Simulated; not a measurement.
NiOSe (Janus 1T monolayer): the band gap by level of theory

All numbers come from a PAW code. Note: simulated data, non-magnetic, for a generated structure that need not be the stable one.

NiOSe (Janus 1T monolayer), relaxed with r2SCAN. The sheet's in-plane cell has a = 3.142 Å, b = 3.142 Å (γ = 120.0°), and its outermost atoms lie 2.22 Å apart along the normal. Around Ni lie 3 O at 2.00 Å and 3 Se at 2.28 Å; around O lie 3 Ni at 2.00 Å; around Se lie 3 Ni at 2.28 Å.

```
CELL_PARAMETERS angstrom
3.14206 0.00000 0.00000
-1.57103 2.72111 0.00000
0.00000 0.00000 28.91779
ATOMIC_POSITIONS crystal
Ni 0.00000 0.00000 0.31737
O 0.33333 0.66667 0.34655
Se 0.66667 0.33333 0.26976
```
Periodic in the plane only; c spans the vacuum.

Relaxed lattice by functional, symmetry kept:
```tsv
functional	k mesh	a (Å)	thickness (Å)
PBE	12×12×1	3.172	2.24
r2SCAN	12×12×1	3.142	2.22
PBEsol	12×12×1	3.062	2.32
LDA	12×12×1	3.032	2.30
HSE06	6×6×1	3.127	2.19
```

Gaps on the r2SCAN cell, each the least over its mesh and the special points:

| level | k mesh | gap (eV) | kind | edges | least direct gap (eV) | rough cost |
| --- | --- | --- | --- | --- | --- | --- |
| LDA | 12×12×1 | none (overlap 0.14) | – | – | – | 29 core-seconds |
| PBE | 12×12×1 | none (overlap 0.09) | – | – | – | 40 core-seconds |
| PBE+SOC | 12×12×1 | none (overlap 0.15) | – | – | – | 4 core-minutes |
| r2SCAN | 12×12×1 | 0.08 | indirect | Γ → K | 0.86 | 70 core-seconds |
| HSE06 | 6×6×1 | 0.61 | indirect | Γ → K | 1.65 | 11 core-minutes |

All runs use a smearing of 0.02 eV.
Wave cutoffs: 420 eV, 500 eV (r2SCAN).
Points off the special ones are mesh points or PBE's searched band edges, reused at the other levels.
Costs come from shared machines and give only the order; PBE's includes the band path. The runs had 4 threads of Arm Neoverse N1, on a shared host.

HSE06 gives an indirect gap of 0.61 eV, from Γ to K; the least direct gap is 1.65 eV at Γ–M (0.50 of the way from Γ). With PBE+SOC the bands overlap by 0.15 eV (counted from 1, band 40 peaks at K–Γ (0.60 of the way from K) and band 41 bottoms out at K): no gap.

The levels disagree on the kind of gap: indirect with r2SCAN, HSE06; no gap with LDA, PBE, PBE+SOC.

Only the levels marked +SOC include spin-orbit coupling.

Overlapping bands make a metal at that level, for which these meshes are coarse; small forces, stresses and energy differences are uncertain. A small overlap in a semilocal functional can be an artefact that a hybrid or GW lifts.

The meshes of the hybrids are coarse, so their gaps aren't converged to the digits shown.

For some runs the program warns that the potential is rough where the density is thin, which bears on empty states near the vacuum.
